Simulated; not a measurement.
**LaBi in the WC-type structure**

The computed numbers are results of PBE, scalar-relativistic (no spin polarisation) in a plane-wave PAW code at 420 eV, 8×8×8 k-mesh, Gaussian smearing of 0.05 eV. The datasets are the program's generated set soft_2.

```
La Bi
1.0
     4.56686    0.00000    0.00000
    -2.28343    3.95502    0.00000
     0.00000    0.00000    4.19882
La Bi
1 1
Cartesian
  0.0000 0.0000 0.0000
  2.2834 1.3183 2.0994
```

This is a trial structure: such lanthanide and actinide compounds mostly take the rock-salt structure.

The geometry was relaxed with PBE and stays fixed; the gap of the first row includes a band path, the others are on their meshes. A negative pressure means that the level wants a smaller cell.

```json
{"level": "PBE", "k-mesh": "8×8×8", "gap (eV)": "metal", "P (GPa)": "0.0", "f electrons (Löwdin)": "0.19", "rough cost (core-min)": "–"}
{"level": "LDA", "k-mesh": "8×8×8", "gap (eV)": "0.01", "P (GPa)": "-3.3", "f electrons (Löwdin)": "0.20", "rough cost (core-min)": "0.15"}
{"level": "r²SCAN", "k-mesh": "8×8×8, 500 eV", "gap (eV)": "0.07", "P (GPa)": "-0.2", "f electrons (Löwdin)": "0.17", "rough cost (core-min)": "0.3"}
```

(1) Give the gap and the pressure for PBE with spin–orbit coupling (8×8×8).

(2) And under PBEsol (8×8×8): gap, pressure?

Answers:

(1) Gap zero (metallic), pressure -0.3 GPa; cost of the order of 60 core-seconds.

(2) Gap zero (metallic), pressure -2.1 GPa; cost about 9 core-seconds.

**Why the levels differ.**

To first order a pressure P at this geometry moves the equilibrium volume by ΔV/V ≈ P/B0, with B0 = 43 GPa from PBE's equation of state: PBE with spin–orbit coupling −0.25/43.1 = −0.6 %, about 37.7 Å³/atom; r²SCAN −0.19/43.1 = −0.4 %, about 37.8 Å³/atom; PBEsol −2.12/43.1 = −4.9 %, about 36.1 Å³/atom; LDA −3.33/43.1 = −7.7 %, about 35.0 Å³/atom (from 37.92). These are estimates, not relaxations, and those over 6 % overshoot where the cell shrinks, since it stiffens.

The pressures rise from LDA over PBEsol to PBE. The gradient terms favour an uneven density and so weaken the binding; PBEsol's are smaller than PBE's, and LDA has none.

Gaps under 0.15 eV aren't resolved from a metal at this smearing.

A gap on the mesh alone may close between its points.

Pressures are a third of the stress tensor's trace; costs are rough, on shared cores (Arm Neoverse V2).
